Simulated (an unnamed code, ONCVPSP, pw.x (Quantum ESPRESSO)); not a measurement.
**scandium (Sc): does the ONCV potential hold in the solid?**

- Element: scandium (Sc)
- Generator: ONCVPSP 4.0.1
- Type: optimised norm-conserving Vanderbilt (ONCV)
- Functional: PBE
- Relativity: scalar-relativistic
- Frozen core: [Ar]
- Valence charge: 3
- Reference configuration: 3d1 4s2
- Partial waves: 4s: rc 3.40 bohr, ncon 3, nbas 7, qcut 1.8 1/bohr, 2 projectors, debl 1.3 Ha; p scattering state at 0.24 Ha: rc 3.40 bohr, ncon 4, nbas 9, qcut 1.9 1/bohr, 2 projectors, debl 3.6 Ha; 3d: rc 1.95 bohr, ncon 5, nbas 9, qcut 9.7 1/bohr, 2 projectors, debl 1 Ha
- Local potential: polynomial inside 1.65 bohr (lpopt 5, dvloc0 6 Ha)
- Core correction: Teter function, fcfact 5, rcfact 1.15

In the p channel the program set the typed energies aside and used 0.050, 3.650 Ha.

Crystal test: sc Sc in pw.x 7.5, no spin, 11³ k-points, Fermi–Dirac smearing 0.01 Ry, cutoffs 85/340 Ry. The reference is all-electron LAPW (unnamed code) with the same functional, mesh and smearing; V0 and B0 come from Birch–Murnaghan fits to the pressures at five volumes. Errors are pseudo minus all-electron; Δ is the rms difference of the E(V) curves that follow from these fits, minima aligned, over ±6 % about the mean V0. Mesh and smearing are coarse, so the numbers serve the comparison and aren't converged zero-temperature values; the lattice is a test structure that the element need not adopt.

```csv
V (Å³/atom),P all-electron (GPa),P pseudo (GPa)
25.005,1.97,3.29
25.663,0.95,2.32
26.321,0.02,1.43
26.979,-0.81,0.62
27.637,-1.57,-0.11
```

All-electron: a0 = 2.975 Å (V0 = 26.34 Å³/atom), B0 = 35.1 GPa.

Pseudopotential: mean pressure error (GPa): +1.40; a0 (Å): 3.020; a0 error (%): +1.50; B0 error (%): -15.5; Δ (meV/atom): 8.4. The largest radius (3.40 bohr) exceeds half the bond length (2.81 bohr), so the spheres overlap, which is one possible source of error among others. This is a poor potential for the solid.

At the middle volume, how do free energy and pressure move when the wave cutoff is lowered (ecutrho kept at four times it)?

```
cutoff (Ry)  shift of F (meV/atom)  shift of P (GPa)
         38                 +707.8            -11.71
         51                 +119.2             -4.01
         68                   +3.3             -0.22
```

The run at the middle volume (56 k-points, 8 iterations) took about 8.4 s on one core of a shared host (Intel(R) Xeon(R) 6975P-C, 192 threads, 378 GiB, load 103).
